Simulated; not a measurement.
All numbers below come from DFT PBE, scalar-relativistic, plane waves, PAW. Settings: cutoff 420 eV, Γ-centred meshes spaced at most about 0.3 Å⁻¹, and about 0.25 Å⁻¹ or finer for metals (2π included), Gaussian smearing. No spin polarisation.

All energies are static (0 K, no zero-point motion).

Two relaxed structures of Si₂Sb₅Se:

A.

```yaml
crystal:
  lattice:
    - [-2.98133, 2.98133, 5.89470]
    - [2.98133, -2.98133, 5.89470]
    - [2.98133, 2.98133, -5.89470]
  atoms:
    - { symbol: Si, position: [0.50000, 0.00000, 0.50000] }
    - { symbol: Si, position: [0.00000, 0.50000, 0.50000] }
    - { symbol: Sb, position: [0.75000, 0.25000, 0.50000] }
    - { symbol: Sb, position: [0.25000, 0.75000, 0.50000] }
    - { symbol: Sb, position: [0.74611, 0.74611, 0.00000] }
    - { symbol: Sb, position: [0.25389, 0.25389, 0.00000] }
    - { symbol: Sb, position: [0.00000, 0.00000, 0.00000] }
    - { symbol: Se, position: [0.50000, 0.50000, 0.00000] }
```

B.

```yaml
crystal:
  lattice:
    - [-4.17239, 4.17239, 2.98100]
    - [4.17239, -4.17239, 2.98100]
    - [4.17239, 4.17239, -2.98100]
  atoms:
    - { symbol: Si, position: [0.50000, 0.00000, 0.50000] }
    - { symbol: Si, position: [0.00000, 0.50000, 0.50000] }
    - { symbol: Sb, position: [0.74850, 0.74850, 0.49701] }
    - { symbol: Sb, position: [0.25150, 0.25150, 0.50299] }
    - { symbol: Sb, position: [0.74850, 0.25150, 0.00000] }
    - { symbol: Sb, position: [0.25150, 0.74850, 0.00000] }
    - { symbol: Sb, position: [0.00000, 0.00000, 0.00000] }
    - { symbol: Se, position: [0.50000, 0.50000, 0.00000] }
```

Question: Which placement of the atoms is lower in energy, and by how much?

Answer: A is lower, by 19 meV/atom. The two share one framework of sites and differ in which element sits where. A has space group I4/mmm (No. 139), 26.2 Å³/atom and no gap on its mesh; B has space group I4/mmm (No. 139), 25.9 Å³/atom and no gap. Counting Sb or Si atoms around Se (for each partner element, those within 1.25 times its shortest distance or 1.15 times the sum of covalent radii, where it is the nearest in units of that sum or under 1.3; a plus sign parts groups by distance over the sum of covalent radii), A has Se 2+4 and B has Se 6. A and B both hold Sb–Sb bonds in all directions. Even the lower one lies +0.23 eV/atom against the reference forms of the elements (uncorrected), so neither is stable at this level. Both come from invented guesses. The lowest form computed isn't among them: it has space group P3m1 (No. 156), 31.1 Å³/atom and lies 132 meV/atom below the best shown.

For metals, differences of a few meV/atom aren't resolved. Spin–orbit coupling, which can matter for Sb, is left out.
